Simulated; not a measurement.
Computed with an electronic-structure code, DFT PBE, scalar-relativistic, plane waves, PAW. All cells share a 420 eV cutoff and Γ-centred k meshes spaced at most about 0.3 Å⁻¹ (about 0.25 or finer for metals, 2π included). No spin polarisation.

These are static total energies at zero pressure.

Two forms of Hf2ZrGe3 were relaxed alike.

A.

```
CELL_PARAMETERS angstrom
5.68277 -5.06299 0.00000
5.68277 5.06299 0.00000
0.00000 0.00000 3.88778
ATOMIC_POSITIONS crystal
Zr 0.14238 0.85762 0.25000
Zr 0.85762 0.14238 0.75000
Hf 0.52457 0.80852 0.75000
Hf 0.80852 0.52457 0.25000
Hf 0.47543 0.19148 0.25000
Hf 0.19148 0.47543 0.75000
Ge 0.74255 0.92183 0.25000
Ge 0.92183 0.74255 0.75000
Ge 0.58952 0.41047 0.75000
Ge 0.41047 0.58952 0.25000
Ge 0.25745 0.07817 0.75000
Ge 0.07817 0.25745 0.25000
```

B.

```
CELL_PARAMETERS angstrom
3.81933 0.00000 0.00000
0.00000 3.81933 0.00000
0.00000 0.00000 7.85694
ATOMIC_POSITIONS crystal
Zr 0.00000 0.00000 0.00000
Hf 0.00000 0.50000 0.62990
Hf 0.50000 0.00000 0.37010
Ge 0.00000 0.50000 0.27981
Ge 0.50000 0.00000 0.72019
Ge 0.50000 0.50000 0.00000
```

Problem. Which is lower in energy, and by how much?

Solution. A is lower, by 43 meV/atom. A has space group Cmcm (No. 63), 18.6 Å³/atom and no gap on its mesh; B has space group P-4m2 (No. 115), 19.1 Å³/atom and no gap. Counting Ge atoms around Hf and Zr (those within 1.25 times the shortest such distance or 1.15 times the sum of covalent radii; a plus sign parts nearer from farther groups), A has Hf 7, Zr 5+2 and B has Hf 5, Zr 8. In A, Zr has 5 Ge at 2.71–2.78 Å, 2 Ge at 3.03 Å, 2 Zr at 3.48 Å, 4 Hf at 3.48 Å and 2 Hf at 3.79 Å; Hf has 5 Ge at 2.72–2.76 Å, 2 Ge at 3.01 Å, 4 Hf at 3.47–3.49 Å, 2 Zr at 3.48 Å, 3 Hf at 3.79–3.89 Å and 1 Zr at 3.79 Å; Ge on a site of symmetry m is surrounded by 2 Ge at 2.66 Å, 3 Hf at 2.72–2.76 Å, 2 Zr at 2.78 Å, 1 Hf at 3.01 Å and 1 Zr at 3.03 Å; 1 more site not described. In B, Zr has 4 Ge at 2.70 Å, 4 Ge at 2.91 Å and 4 Hf at 3.48 Å; around Hf lie 5 Ge at 2.75–2.79 Å, 4 Hf at 3.39 Å, 2 Ge at 3.48 Å and 2 Zr at 3.48 Å; around Ge on a site of symmetry 2mm lie 5 Hf at 2.75–2.79 Å, 2 Ge at 2.91 Å and 2 Zr at 2.91 Å; 1 more site not described. Both come from invented guesses.

These runs have no spin–orbit coupling, which can matter for Hf. Cells relaxed within their symmetry can be saddle points.
